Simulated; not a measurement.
**Magnetic orders of CoO**

All numbers below come from DFT r2SCAN, scalar-relativistic, plane waves, PAW.

```
CELL_PARAMETERS angstrom
2.89173 0.00000 0.00000
-1.44586 2.50431 0.00000
0.00000 0.00000 5.15964
ATOMIC_POSITIONS crystal
Co 0.00000 0.00000 0.00000
Co 0.00000 0.00000 0.50000
O 0.33333 0.66667 0.25000
O 0.66667 0.33333 0.75000
```

- plane-wave cutoff: 500 eV
- Γ-centred k-mesh: 18×18×8
- occupation rule: Gaussian smearing, 0.1 eV
- list of starting moments (μB, in atom order): 3 3 0 0
- check for lower electronic states after the SCF: off

Each order was relaxed in cell and atoms. A propagation vector, in units of the reciprocal vectors, doubles the cell, which takes an equally dense mesh. No Hubbard U is used, and semilocal functionals often make open-shell oxides metallic. r2SCAN tends to overstate moments in metals. Site moments are spin moments in atom-centred spheres that scale with the neighbour distance. The states are those that the runs reached from these starts; a lower one can exist.

Task: Starts tried: no spin; ferromagnetic; antiferromagnetic, doubled cell, propagation vector (0, 0, 1/2). Which state comes out lowest, and what are the moments?

Result: The lowest state is antiferromagnetic, reached from the start “antiferromagnetic, doubled cell, propagation vector (0, 0, 1/2)”, with site moments (μB) Co +2.51 (×2), O +0.32, Co -2.51 (×2), O -0.32.

```json
{"start": "no spin", "ends": "non-magnetic", "energy above lowest (meV/atom)": "458", "site moments (μB)": "none over 0.05", "gap on mesh (eV)": "metal", "volume (Å³/atom)": "8.38"}
{"start": "ferromagnetic", "ends": "ferromagnetic", "energy above lowest (meV/atom)": "4.56", "site moments (μB)": "Co +2.58 (×2), O +0.35 (×2)", "gap on mesh (eV)": "metal", "volume (Å³/atom)": "9.34"}
{"start": "antiferromagnetic, doubled cell, propagation vector (0, 0, 1/2)", "ends": "antiferromagnetic", "energy above lowest (meV/atom)": "0.00", "site moments (μB)": "Co +2.51 (×2), O +0.32, Co -2.51 (×2), O -0.32", "gap on mesh (eV)": "metal", "volume (Å³/atom)": "9.33"}
```

This form isn't the usual stable structure of the compound.

Cost: 3 runs of about 11 core-minutes in all, on Oxide Virtual Turin-like Processor (Zen 5) (shared hosts).